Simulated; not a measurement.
Level of theory: DFT PBE, scalar-relativistic, plane waves, PAW. Settings: cutoff 420 eV, Γ-centred meshes spaced at most about 0.3 Å⁻¹ (2π included), Gaussian smearing. No spin polarisation.

Temperature and zero-point effects are left out.

Compare these two cells of LuAl₃N₄, each relaxed at this level.

A. Space group P3m1 (No. 156), trigonal, a = 3.254 Å, c = 10.556 Å. Lu is surrounded by 3 N at 2.09 Å, 1 N at 2.28 Å, 6 Lu at 3.25 Å, 1 N at 3.35 Å and 6 Al at 3.38–3.41 Å; Al on its first site is surrounded by 4 N at 1.91–1.95 Å; Al on its second site has 4 N at 1.91–1.96 Å; around Al on its third site lie 4 N at 1.89–1.95 Å, 1 N at 2.99 Å, 9 Al at 3.09–3.25 Å and 3 Lu at 3.38 Å; N on its first site has 3 Al at 1.96 Å and 1 Lu at 2.28 Å; 3 more sites not described.

B. Space group I-42m (No. 121), tetragonal, a = 4.628 Å, c = 9.009 Å. Lu has 4 N at 2.17 Å and 12 Al at 3.23–3.27 Å; Al on a site of symmetry -42m has 4 N at 1.92 Å, 8 Al at 3.23 Å and 4 Lu at 3.27 Å; around Al on a site of symmetry -4 lie 4 N at 1.94 Å, 4 Lu at 3.23 Å and 8 Al at 3.23–3.27 Å; around N lie 3 Al at 1.92–1.94 Å and 1 Lu at 2.17 Å.

Task: Which is lower in energy, and by how much?

Result: B is lower, by 6 meV/atom. A has Lu and Al ordered on wurtzite sites, space group P3m1 (No. 156), 12.1 Å³/atom and a gap of 2.72 eV on its mesh; B has Lu and Al ordered on zinc blende sites, space group I-42m (No. 121), 12.1 Å³/atom and a gap of 2.66 eV. Counting N atoms around Al and Lu (those within 1.25 times the shortest such distance or 1.15 times the sum of covalent radii; a plus sign parts nearer from farther groups), A has Lu 3+1, Al 4 and B has Lu 4, Al 4. Both come from invented guesses. The lowest form computed isn't among them: it has Lu and Al ordered on wurtzite sites, space group Pmn2_1 (No. 31), 12.0 Å³/atom and lies 73 meV/atom below the best shown.

Kohn–Sham gaps at this level usually fall short of measured ones. Cells relaxed within their symmetry can be saddle points. Some types were kept out of the candidates beforehand, so the set may lack a known form.
